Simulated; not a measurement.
## Charge transition levels of O started in the widest void in α-quartz SiO2

Supercell of 73 atoms (a = 9.902 Å, b = 9.902 Å, c = 10.886 Å, α = 90.00°, β = 90.00°, γ = 120.00°), the single k point (¼, ¼, ¼) without its symmetry partners, the program with PAW and plane waves, without spin–orbit coupling. Each charge state was relaxed with PBEsol; other functionals are single points on PBEsol atoms; where several starts ran, each row takes the lowest. The valence top and gap of the host come from its small cell on a dense mesh, with the band extrema sought between the mesh points, lined up by the mean potential. Energies hold the monopole and alignment terms (assumed dielectric constant 4.5) and put the Fermi level at the host's valence top.

PBEsol (host gap 5.72 eV):

| charge | energy less that of q = 0 (eV) | moment (μB) | nearest atoms to the placed atom or the middle of the vacant sites (Å) |
| --- | --- | --- | --- |
| 0 | 0.000 | 0 (no spin) | O 1.47, Si 1.65, Si 2.34, O 2.46 |
| −1 | 2.756 | 1.0 | Si 1.71, Si 1.83, O 2.01, O 2.44 |
| −2 | 6.567 | 0 (no spin) | Si 1.73, Si 1.73, O 2.43, O 2.43 |

Where do the PBEsol transition levels lie? A level (q/q′) is [E(q′) − E(q)]/(q − q′).

Among the charges computed, from the valence top: (0/−1) at 2.76 eV; (−1/−2) at 3.81 eV.

With a host gap of 7.67 eV, estimate where HSE06 puts the levels of the charges 0, −1, −2.

Among the charges computed, from the valence top: (0/−1) at 4.07 eV; (−1/−2) at 5.08 eV.

HSE06 (host gap 7.67 eV):

```
charge  energy less that of q = 0 (eV)  moment (μB)  nearest atoms to the placed atom or the middle of the vacant sites (Å)
     0                           0.000  0 (no spin)                                        O 1.47, Si 1.65, Si 2.34, O 2.46
    −1                           4.067          1.0                                        Si 1.71, Si 1.83, O 2.01, O 2.44
    −2                           9.145  0 (no spin)                                        Si 1.73, Si 1.73, O 2.43, O 2.43
```

r²SCAN (host gap 6.49 eV):

```tsv
charge	energy less that of q = 0 (eV)	moment (μB)	nearest atoms to the placed atom or the middle of the vacant sites (Å)
0	0.000	0 (no spin)	O 1.47, Si 1.65, Si 2.34, O 2.46
−2	7.327	0 (no spin)	Si 1.73, Si 1.73, O 2.43, O 2.43
```

Where do the r²SCAN transition levels lie? A level (q/q′) is [E(q′) − E(q)]/(q − q′).

Among the charges computed, from the valence top: (0/−2) at 3.66 eV, across charges that are missing here (it is a level only if those are never the lowest).

By HSE06 the formation energies against the elements at the valence top are 2.33 eV (q = 0), 6.40 eV (q = −1), 11.47 eV (q = −2). Which of these states is stable with the Fermi level 5.75 eV above the valence top?

E(q) + q·E_F gives 2.33 eV (q = 0), 0.65 eV (q = −1), -0.03 eV (q = −2), so q = −2 (charges beyond the list could lie lower).

Each state relaxed from few starts and may have missed a lower structure; the structure can change with the charge, also beyond the atoms listed.

The alignment term reaches 0.51 eV here, and the levels are uncertain by a good part of that.

The oxygen atom doesn't stay free in the void. In the neutral state, an O–O distance of 1.47 Å and a Si neighbour at 1.65 Å indicate a peroxy linkage, Si–O–O–Si. Its lowest acceptor orbital is the O–O σ* orbital, which explains the main trend: the first added electron stretches the contact to 2.01 Å, consistent with a two-centre, three-electron bond, and the second opens it to 2.43 Å, leaving no O–O bond. The extra oxygen is then essentially oxide-like, held by two lengthened Si–O contacts.

Both acceptor levels lie well inside the gap in PBEsol and HSE06, in the order that gives the singly negative, paramagnetic state its own stability window. Relaxation therefore doesn't outweigh the repulsion between the added electrons in these structures. The HSE06 levels lie higher above the valence top, probably in large part because that edge itself moves down. These are thermodynamic levels between relaxed states, so they don't give optical absorption energies or electron-capture rates.

Wall time of the runs, where recorded: PBEsol single point (4 runs, 2 to 72 atoms), 2.1 to 27 s each on 7 to 8 threads, plus one NVIDIA GB300 GPU for 2 of the runs; r2SCAN single point (6 runs, 2 to 73 atoms), 2.2 to 50 s each on 2 to 8 threads, plus one NVIDIA GB300 GPU for one of the runs; PBEsol relaxation (3 runs, 73 atoms), 29 s to 3.5 min each on 7 to 8 threads, plus one NVIDIA GB300 GPU for one of the runs; HSE06 single point (7 runs, 2 to 73 atoms), 3.9 s to 23 min each on 2 to 8 threads, plus one NVIDIA GB300 GPU for 2 of the runs. They ran on 2 to 8 threads of Arm Neoverse V2 (where recorded), plus one NVIDIA GB300 GPU for 6 of the runs. This isn't a like-for-like benchmark. Some machines were shared with other jobs. The program was a development build.
